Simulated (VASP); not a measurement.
**GaN: single point with PBEsol**

The system is GaN, a slab with vacuum.

```xyz
2
Lattice="3.2385 0.0000 0.0000 -1.6192 2.8046 0.0000 0.0000 0.0000 21.5600" Properties=species:S:1:pos:R:3 pbc="T T T"
Ga    0.0000    1.8697   14.1054
N     0.0000    0.0000   14.1137
```

The cell was built by a generator and needn't be a form met in nature.

```json
{
 "Program": "VASP 6.6.1",
 "Task": "single point",
 "Functional": "PBEsol",
 "Potentials or basis": "VASP PAW PBE potentials, release 64 (Ga_d, N)",
 "Cutoff": "520 eV",
 "k mesh": "12 × 12 × 1",
 "Occupations": "gaussian, width 0.04 eV",
 "Spin": "non-collinear spin, zero start, spin-orbit coupling",
 "Starting moments": "[[0.0, 0.0, 0.0], [0.0, 0.0, 0.0]] μB"
}
```

```yaml
Largest_force: 0.033 eV/Å
Net_moment: 0.00 μB per cell
Valence_electrons_inside_the_program's_atomic_spheres: Ga 11.85; N 3.69
```

Forces on the atoms (eV/Å):
```
Ga   0.000  0.000  0.033
N    0.000  0.000 -0.033
```

Moments on the atoms (μB; x, y, z):
```
Ga  0.00 0.00 0.00
N   0.00 0.00 0.00
```

It took 14 min on 1 thread of Intel(R) Xeon(R) Platinum 8259CL CPU @ 2.50GHz (Skylake/Cascade Lake), on a shared host, peak memory 0.81 GiB.

Caveat: the PAW data sets were made with another functional, which shifts forces and pressure a little.
